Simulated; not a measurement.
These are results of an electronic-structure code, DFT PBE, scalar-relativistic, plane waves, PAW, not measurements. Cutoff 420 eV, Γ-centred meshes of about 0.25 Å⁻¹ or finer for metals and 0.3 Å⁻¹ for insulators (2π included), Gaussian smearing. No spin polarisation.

Temperature and zero-point effects are left out.

Two relaxed structures of SiSn2B2N2:

1.

Space group P-3m1 (No. 164). a = 2.994 Å, b = 2.994 Å, c = 11.430 Å, α = 90.00°, β = 90.00°, γ = 120.00°
| atom | site | symmetry | x | y | z |
| --- | --- | --- | --- | --- | --- |
| Si | 1b | -3m. | 0.0000 | 0.0000 | 0.5000 |
| Sn | 2d | 3m. | 0.3333 | 0.6667 | 0.2308 |
| B | 2d | 3m. | 0.3333 | 0.6667 | 0.0065 |
| N | 2d | 3m. | 0.3333 | 0.6667 | 0.4185 |

2.

Space group Pm (No. 6). a = 6.283 Å, b = 2.798 Å, c = 7.095 Å, α = 90.00°, β = 102.07°, γ = 90.00°
| atom | site | symmetry | x | y | z |
| --- | --- | --- | --- | --- | --- |
| Si | 1a | m | 0.4385 | 0.0000 | 0.3462 |
| Sn | 1a | m | 0.8702 | 0.0000 | 0.3945 |
| Sn | 1b | m | 0.8679 | 0.5000 | 0.8728 |
| B | 1b | m | 0.5208 | 0.5000 | 0.6821 |
| B | 1b | m | 0.0591 | 0.5000 | 0.1899 |
| N | 1b | m | 0.2934 | 0.5000 | 0.2455 |
| N | 1a | m | 0.4501 | 0.0000 | 0.6024 |

Task: Which is lower in energy, and by how much?

Result: Cell 2 is lower, by 52 meV/atom. Cell 1 has space group P-3m1 (No. 164), 12.7 Å³/atom and no gap on its mesh; cell 2 has space group Pm (No. 6), 17.4 Å³/atom and no gap. Counting B, Si or Sn atoms around N (for each partner element, those within 1.25 times its shortest distance or 1.15 times the sum of covalent radii, where it is the nearest in units of that sum or under 1.3), cell 1 has N 4 and cell 2 has N 3. Cell 1 holds B–B nets (shortest 1.74 Å); in cell 2 the shortest B–B distance is 2.80 Å. The lower one is the more open, so pressure narrows the difference. In cell 1, around Si lie 6 N at 1.96 Å; Sn has 1 N at 2.14 Å; B has 3 B at 1.74 Å; N is surrounded by 3 Si at 1.96 Å and 1 Sn at 2.14 Å. In cell 2, Si is surrounded by 3 N at 1.74–1.80 Å and 1 Sn at 2.66 Å; Sn on its first site is surrounded by 2 B at 2.49 Å, 1 Si at 2.66 Å and 2 Sn at 2.80 Å; B on its first site has 2 N at 1.54 Å and 1 Sn at 2.31 Å; N on its first site is surrounded by 1 B at 1.44 Å and 2 Si at 1.74 Å; 3 more sites not described. Both come from trial cells of a structure search.

Cells relaxed within their symmetry can be saddle points.

Wall-clock times, where recorded: PBE cell relaxation (2 runs, 7 atoms), 3.3 to 9.1 min each on one thread; PBE phonon run, 13 min on 3 threads. They ran on Intel Xeon at 2.5 GHz (Skylake/Cascade Lake). Launch command of the longest: `dft run input.yaml --threads 3 --pin off --max-ram 7680MiB --backend cpu --events-out ev --progress --plain --runs-dir out`. The times give a sense of scale, and aren't a controlled comparison. The hosts were shared, and the program was a development build.
